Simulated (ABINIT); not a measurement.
Crystal: ZnO.

```xyz
2
Lattice="2.6882 0.0000 0.0000 0.0000 2.6882 0.0000 0.0000 0.0000 2.6882" Properties=species:S:1:pos:R:3 pbc="T T T"
Zn    0.0000    0.0000    0.0000
O     1.3441    1.3441    1.3441
```

The cell was built by a generator and needn't be a form met in nature.

```yaml
Program: ABINIT 10.8.3 (patched build)
Task: single point
Functional: PBE
Potentials_or_basis: JTH PAW PBE v2.0
Cutoff: 626 eV
k_mesh: 10 × 10 × 10
Occupations: fermi-dirac, width 0.05 eV
Spin: no spin polarisation
```

On this cell: pressure -0.5 GPa; largest force zero by symmetry; band gap on the k mesh none (metal or under the smearing width).

The same run follows on a disturbed copy (atoms moved at random, drawn with an rms of 0.05 Å):

```
CELL_PARAMETERS angstrom
2.68821 0.00000 0.00000
0.00000 2.68821 0.00000
0.00000 0.00000 2.68821
ATOMIC_POSITIONS crystal
Zn 0.01570 0.00825 0.01633
O 0.51173 0.50795 0.51117
```

Q: What does the disturbed cell give?

A: The energy (extrapolated to zero smearing) moves by +0.0 meV/atom; pressure -0.5 GPa; largest force 0.016 eV/Å; band gap on the k mesh none (metal or under the smearing width).

Forces in eV/Å, atoms in the order of the input:
```
Zn   0.009 -0.005  0.013
O   -0.009  0.005 -0.013
```

Timing: of two timed runs behind this (PBE single point; inputs of 2 atoms), the shorter took 44 s of wall time and the longer 4.7 min, on one thread of Arm Neoverse V1. Launch command: `abinit run.abi > log 2>&1`. The hosts were shared, so the times are rough.
